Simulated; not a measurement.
# What DFT gives for La₃In

```
La In
1.0
     5.15039   -0.02396   -5.10465
    -0.03438    5.15820   -0.01042
     5.30935   -0.04480    5.26360
La In
6 2
Direct
  0.26390 0.50279 0.74456
  0.75371 0.51087 0.25092
  0.00810 0.99666 0.49995
  0.50777 0.00091 0.99660
  0.24436 0.50879 0.25477
  0.75754 0.51326 0.74653
  0.00310 0.98944 0.99984
  0.50079 0.99228 0.50826
```

Single point with PBE, no spin polarisation. Cutoff 420 eV, PAW datasets, 3×4×3 Γ-centred k mesh, fermi-dirac filling (width 0.1 eV).

**Question.** Describe some of the short contacts.

**Answer.** La–In at 3.53 Å: least valence density 0.12 e/Å³ and ELF 0.23 there. La–La at 3.54 Å: least valence density 0.11 e/Å³ and ELF 0.10 there. Both are smooth PAW fields, read partly inside the augmentation spheres.

**Question.** Which atom feels the largest force, and which way?

**Answer.** The largest is on La5: 0.25 eV/Å, components (0.04, -0.12, -0.21). It makes 161° with the line to a nearest neighbour, La3 at 3.54 Å, pointing away from it.

**Question.** Is it stable against the elements?

**Answer.** -0.28 eV an atom against the elements' usual phases (free molecules for gases, crystals otherwise, with no correction for O₂ or N₂), so it is bound against them; other compounds may still compete. Relaxing would lower it.

**Question.** Is there a gap?

**Answer.** It is a metal, with about 11 states/eV a cell as the mean within 0.25 eV of the Fermi level, mostly La d (74 %).

Origin: a strained cell with displaced atoms, so it need not be a known compound. Caveats: many states at the Fermi level without spin polarisation, so a magnetic state may lie lower; the k mesh is coarse if the cell is a metal; f levels without a U or exact exchange are poorly placed.

Run time: the run behind this (8 atoms in its input) needed 51 s of wall time on 2 threads (processor not recorded). The program was a development build.
